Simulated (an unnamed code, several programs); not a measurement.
MgBr2 in the fluorite structure, relaxed with PBE in the unnamed code (plane waves, PAW): it is cubic, Fm-3m (No. 225); a = 6.842 Å in the conventional setting, 26.69 Å³ an atom. Mg has 8 Br at 2.96 Å; Br has 4 Mg at 2.96 Å. The cell was then scaled with its shape and fractional coordinates held. No spin polarisation and no zero-point or thermal motion; the cell was built from a prototype and may be hypothetical.

```
V (Å³/atom)  E (meV/atom)
     25.085         13.04
     26.686          0.00
     27.487          2.74
     28.288         10.42
```

Q: Pass a cubic E = c₀ + c₁u + c₂u² + c₃u³, with u = V − 26.886 Å³, through these points.

A: c₀ = 0.17, c₁ = +1.744, c₂ = 4.393, c₃ = -0.3014 (meV and Å³).

Q: Where is the minimum, and what bulk modulus follows?

A: dE/du = 0 at u = -0.195, so V₀ = 26.69 Å³. B = V₀ d²E/dV² = 26.69 × (2c₂ + 6c₃u) = 26.69 × 9.138 = 244 meV/Å³, and 1 meV/Å³ is 0.16022 GPa: 39 GPa. A third-order Birch-Murnaghan fit to all five points gives 26.69 Å³ and 39 GPa.

Q: Predict the energy and the pressure at the withheld volume, 25.886 Å³.

A: With u = -1.000: E ≈ 3.12 meV and P = −dE/dV ≈ +1.27 GPa. The run gives 3.09 meV and, from its stress, +1.27 GPa.

Time and hardware: 5 of the runs behind this (PBE single point; inputs of 3 atoms) needed 0.65 to 0.71 s of wall time each (median 0.7 s), on 2 threads of Arm Neoverse V2. Launch command: `dft run input.yaml --threads 2 --pin off --max-ram 2764MiB --backend cpu --events-out ev --progress --plain --runs-dir out`. The hosts were shared, and the unnamed code was a development build.
